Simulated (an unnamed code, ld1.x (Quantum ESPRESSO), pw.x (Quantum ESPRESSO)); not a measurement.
## Equation-of-state test of one TM potential (bismuth (Bi))

* Element: Bi
* Generator: ld1.x (Quantum ESPRESSO) 7.5
* Type: norm-conserving Troullier–Martins (Kleinman–Bylander form)
* Functional: LDA (PW92)
* Relativity: scalar-relativistic
* Frozen core: [Xe] 4f14 5d10
* Valence charge: 5
* Reference configuration: 6s2 6p3
* Partial waves: 6p (bound): rc 1.90 bohr; 6d channel at 0.25 Ry: rc 1.55 bohr; 6s (bound): rc 1.95 bohr
* Local potential: the s channel
* Core correction: a·sin(br)/r model core inside 1.55 bohr

Atomic tests: cutoffs needed: 30 Ry and 55 Ry (the cutoffs (Ry, on a coarse ladder) from which the occupation-weighted sum of valence levels, in a spherical-Bessel basis at the reference potential, stays within 10 and 1 mRy of its value at 400 Ry); ghost test: no extra level below or beside the all-electron valence levels (p, d, s, f tested) (spherical-Bessel basis up to 400 Ry, 20 bohr box); largest excitation error: -864 meV (all-electron minus pseudo) for 6s1 6p0, out of 7 test configurations.

Crystal test: fcc Bi in pw.x 7.5, no spin, 12³ k-points, Fermi–Dirac smearing 0.01 Ry, cutoffs 70/280 Ry. The reference is all-electron LAPW (unnamed code) with the same functional, mesh and smearing; V0 and B0 come from Birch–Murnaghan fits to the pressures at five volumes. Errors are pseudo minus all-electron; Δ is the rms difference of the E(V) curves that follow from these fits, minima aligned, over ±6 % about the mean V0. Mesh and smearing are coarse, so the numbers serve the comparison and aren't converged zero-temperature values; the lattice is a test structure that the element need not adopt.

All-electron: a0 = 4.904 Å (V0 = 29.49 Å³/atom), B0 = 63.2 GPa.

Problem. How far does the potential miss the all-electron equation of state?

Solution. mean pressure error (GPa): -17.54. The pressure does not cross zero within the volumes sampled, so no fit is given. This is a poor potential for the solid. The pseudo pressure rises with volume over part of the range, a mechanical instability.

```json
{"V (Å³/atom)": "28.040", "P all-electron (GPa)": "3.59", "P pseudo (GPa)": "-17.37"}
{"V (Å³/atom)": "28.778", "P all-electron (GPa)": "1.63", "P pseudo (GPa)": "-17.39"}
{"V (Å³/atom)": "29.516", "P all-electron (GPa)": "-0.06", "P pseudo (GPa)": "-17.39"}
{"V (Å³/atom)": "30.254", "P all-electron (GPa)": "-1.52", "P pseudo (GPa)": "-17.37"}
{"V (Å³/atom)": "30.992", "P all-electron (GPa)": "-2.79", "P pseudo (GPa)": "-17.33"}
```

Problem. At the middle volume, how do free energy and pressure move when the wave cutoff is lowered (ecutrho kept at four times it)?

Solution.

| cutoff (Ry) | shift of F (meV/atom) | shift of P (GPa) |
| --- | --- | --- |
| 32 | +52.4 | -0.88 |
| 42 | +34.0 | -0.20 |
| 56 | +3.4 | -0.11 |

Input at the middle volume:

```
&control
  calculation='scf', prefix='x', pseudo_dir='./', outdir='./tmp', tstress=.true., disk_io='low'
/
&system
  ibrav=0, nat=1, ntyp=1, ecutwfc=70, ecutrho=280, nbnd=9,
  occupations='smearing', smearing='fd', degauss=0.01
/
&electrons
  conv_thr=1e-09, mixing_beta=0.4, electron_maxstep=70
/
ATOMIC_SPECIES
Bi 1.0 Bi.UPF
CELL_PARAMETERS angstrom
  0.00000000 2.45287736 2.45287736
  2.45287736 0.00000000 2.45287736
  2.45287736 2.45287736 0.00000000
ATOMIC_POSITIONS crystal
Bi 0.0000 0.0000 0.0000
K_POINTS automatic
12 12 12 0 0 0
```

```bash
pw.x < Bi.scf.in > Bi.scf.out
```

Lines of the output:

```
Message from routine setup:
     using ibrav=0 with symmetry is DISCOURAGED, use correct ibrav instead
     lattice parameter (alat)  =       6.5553  a.u.
     unit-cell volume          =     199.1838 (a.u.)^3
     number of electrons       =         5.00
     number of Kohn-Sham states=            9
     kinetic-energy cutoff     =      70.0000  Ry
     charge density cutoff     =     280.0000  Ry
     scf convergence threshold =      1.0E-09
     Exchange-correlation= PW
     number of k points=    72  Fermi-Dirac smearing, width (Ry)=  0.0100
     iteration #  1     ecut=    70.00 Ry     beta= 0.40
     total energy              =     -24.98906823 Ry
     estimated scf accuracy    <       0.00388526 Ry
     iteration #  2     ecut=    70.00 Ry     beta= 0.40
     total energy              =     -24.98862863 Ry
     estimated scf accuracy    <       0.00100932 Ry
     iteration #  3     ecut=    70.00 Ry     beta= 0.40
     total energy              =     -24.98874692 Ry
     estimated scf accuracy    <       0.00000533 Ry
     iteration #  4     ecut=    70.00 Ry     beta= 0.40
     total energy              =     -24.98875071 Ry
     estimated scf accuracy    <       0.00000006 Ry
     iteration #  5     ecut=    70.00 Ry     beta= 0.40
     total energy              =     -24.98875076 Ry
     estimated scf accuracy    <          6.1E-09 Ry
     iteration #  6     ecut=    70.00 Ry     beta= 0.40
     the Fermi energy is     6.7345 ev
!    total energy              =     -24.98875076 Ry
     estimated scf accuracy    <          8.8E-10 Ry
     smearing contrib. (-TS)   =      -0.00337740 Ry
     The total energy is F=E-TS. E is the sum of the following terms:
     one-electron contribution =       4.50229383 Ry
     hartree contribution      =       0.17064031 Ry
     xc contribution           =     -17.29423376 Ry
     ewald contribution        =     -12.36407374 Ry
     convergence has been achieved in   6 iterations
          total   stress  (Ry/bohr**3)                   (kbar)     P=     -173.93
```

The run at the middle volume (72 k-points, 6 iterations) took about 16 s on one core of a shared host (Neoverse-V1, 32 threads, 247 GiB, load 19).
